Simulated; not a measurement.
Below is a relaxed structure of Na₂Te. The cell was found from a structure generator's guess, not taken from experiment.

Computed with DFT PBE, scalar-relativistic, plane waves, PAW. Cutoff 420 eV, Γ-centred mesh, Gaussian smearing, no spin polarisation.

```yaml
crystal:
  lattice:
    - [4.93807, 0.00000, 0.00000]
    - [0.00000, 4.93807, 0.00000]
    - [0.00000, 0.00000, 4.17294]
  atoms:
    - { symbol: Na, position: [0.50000, 0.00000, 0.00000] }
    - { symbol: Na, position: [0.00000, 0.50000, 0.00000] }
    - { symbol: Te, position: [0.00000, 0.00000, 0.50000] }
```

Formation energies are uncorrected and refer to the elements' standard structures at the same level.

Problem. What space group does it have?

Solution. P4/mmm (No. 123). Conventional cell: a = 4.938 Å, c = 4.173 Å. Na is surrounded by 4 Te at 3.23 Å and 4 Na at 3.49 Å; Te has 8 Na at 3.23 Å.

Problem. How far does it lie from the elements in energy?

Solution. −0.748 eV/atom. It lies below the elements, which doesn't yet make it stable against other compounds or structures.

Problem. Is it a metal?

Solution. No, the gap on the 8×8×8 mesh is 0.27 eV.

The last run used an 8×8×8 mesh for its 3-atom cell and Gaussian smearing of 0.01 eV. Spin–orbit coupling, which can matter for Te, is left out. Kohn–Sham gaps at this level usually fall short of measured ones. The missing spin–orbit coupling can work the other way here. The reference form of Te is held partly by dispersion forces, which this level lacks. Small gaps are read on the mesh alone, and bands can cross between its points. A structure relaxed within its symmetry needn't be a true minimum.

Wall time of the runs with 3 atoms in the input, where recorded: PBE single point, 2.2 s; PBE cell relaxation (3 runs), 8.2 to 35 s each. They ran on one thread of Intel Xeon 6975P-C (Granite Rapids). Launch command: `dft run input.yaml --threads 1 --pin off --max-ram 2560MiB --backend cpu --events-out ev --progress --plain --runs-dir out`. The times give a sense of scale, and aren't a controlled comparison. The hosts were shared, so the times are rough. The program was a development build.
